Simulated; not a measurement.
## Gap and volume across the rocksalt alloy of MgS and CaS

Calculated with an electronic-structure code (density functional theory, PAW, plane waves); no spin–orbit coupling unless a column names it. Quasirandom supercells of 64 atoms; x is the share of CaS. The table shows one arrangement for each x. Volume and atoms (shape held) relaxed with PBEsol at the single k point (¼, ¼, ¼) without its symmetry partners; gaps are single points at Γ of the supercell, onto which other points of the small cell's zone fold.

```csv
x,volume per atom (Å³),HSE06 gap (eV)
0.062,17.72,3.75
0.188,18.36,4.04
0.375,19.31,3.90
0.875,21.77,3.38
```

Cells of this size of pure MgS and CaS have HSE06 gaps of 3.83 and 3.31 eV. What bowing b fits E(x) = (1 − x)E₀ + xE₁ − b·x(1 − x) to the rows shown?

With Δ the straight line less the computed gap and w = x(1 − x):

| x | line (eV) | Δ (eV) | w |
| --- | --- | --- | --- |
| 0.062 | 3.80 | 0.05 | 0.058 |
| 0.188 | 3.73 | -0.31 | 0.153 |
| 0.375 | 3.63 | -0.27 | 0.234 |
| 0.875 | 3.38 | 0.00 | 0.109 |

Least squares gives b = ΣwΔ/Σw² = -0.107/0.094 = -1.14 eV, with a residual of 0.11 eV (rms). One constant b describes the series badly: the bowing depends on x, the lowest gap changes character along the series, or single arrangements scatter.

Timing: 16 timed runs behind this (inputs of 64 atoms) took 3.6 to 43 s of wall time each (median 12 s), on one NVIDIA GB200 or H100 GPU, with 2 to 8 threads of AMD EPYC 7R13 or Arm Neoverse V2. The hosts were shared with other jobs. The program was a development build.
